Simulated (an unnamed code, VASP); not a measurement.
**Two plane-wave programs on Cu4O**

File INCAR:

```
PREC = Accurate
ENCUT = 600
EDIFF = 1E-6
ISMEAR = 0
SIGMA = 0.1
LREAL = F
LASPH = T
NELM = 60
ALGO = Normal
ISIF = 3
LWAVE = F
LCHARG = F
GGA = PE
IBRION = 2
NSW = 90
EDIFFG = -0.04
```

File KPOINTS:

```
Automatic mesh
0
Gamma
  6 6 6
```

Contents of POSCAR:

```
Cu4O
1.0
   -2.5349434246      2.5349434246      2.5349434246
    2.5349434246     -2.5349434246      2.5349434246
    2.5349434246      2.5349434246     -2.5349434246
Cu O
4 1
Direct
    0.0000000000      0.0000000000      0.5305557968
    0.5305557968      0.0000000000      0.0000000000
    0.0000000000      0.5305557968      0.0000000000
    0.4694442032      0.4694442032      0.4694442032
    0.0000000000      0.0000000000      0.0000000000
```

Input for the unnamed code:

```yaml
crystal:
  lattice:
    - [-2.5349434246, 2.5349434246, 2.5349434246]
    - [2.5349434246, -2.5349434246, 2.5349434246]
    - [2.5349434246, 2.5349434246, -2.5349434246]
  atoms:
    - { symbol: Cu, position: [0.0, 0.0, 0.5305557968] }
    - { symbol: Cu, position: [0.5305557968, 0.0, 0.0] }
    - { symbol: Cu, position: [0.0, 0.5305557968, 0.0] }
    - { symbol: Cu, position: [0.4694442032, 0.4694442032, 0.4694442032] }
    - { symbol: O, position: [0.0, 0.0, 0.0] }
basis:
  ecutwfc: 420
kpoints:
  mp_grid: { grid: [6, 6, 6] }
hamiltonian:
  xc: pbe
scf:
  occupations: { method: gaussian, width: 0.1 }
  lower_state_search: "off"
output:
  forces: true
  stress: true
  eigenvalues: true
relax:
  adjacent_minimum: "off"
  f_tol: 0.04
  max_steps: 70
  cell: { stress_tol: 0.4 }
```

Change from the starting cell: species swapped into the H4C type (I-43m, No. 217).

Alike in both runs: task relaxation of cell and atoms; functional PBE; k mesh 6 × 6 × 6; occupations gaussian, width 0.1 eV; no spin polarisation.

|  | VASP | unnamed code |
| --- | --- | --- |
| version | VASP 6.6.1 | unnamed code |
| potentials or method | VASP PAW PBE potentials, release 64 (Cu, O) | scalar-relativistic, plane waves, PAW |
| plane-wave cutoff (eV) | 600 | 420 |
| valence electrons in the cell | 50 | 82 |

The unnamed code gave:

```
gap on the k mesh at the Fermi level, each at its own relaxed structure (eV) : none
relaxed volume (Å³/atom)                                                     : 13.03
relaxed cell length with the largest relative difference (Å)                 : 4.391
```

Problem. Estimate VASP's values.

Solution. gap on the k mesh at the Fermi level, each at its own relaxed structure (eV): none; relaxed volume (Å³/atom): 13.07; relaxed cell length with the largest relative difference (Å): 4.395.

A gap of «none» marks a metal or a gap that the smearing closes. The two sets of potentials don't hold the same shells in valence.

Caveats: the run has no spin polarisation; semilocal functionals often make such compounds metallic where correlation or magnetic order opens a gap, which also shifts bond lengths.

How long it took:

- unnamed code: 8.8 s of wall time on 1 thread of an Intel Xeon 6975P-C (Granite Rapids), started by `dft run input.yaml --threads 1 --pin off --max-ram 2560MiB --backend cpu --events-out ev --progress --plain --runs-dir out`.

Each time is that of a single run on a host shared with other jobs, which can slow it. The unnamed code's time covers its whole relaxation, of 2 steps. The unnamed code was a development build.
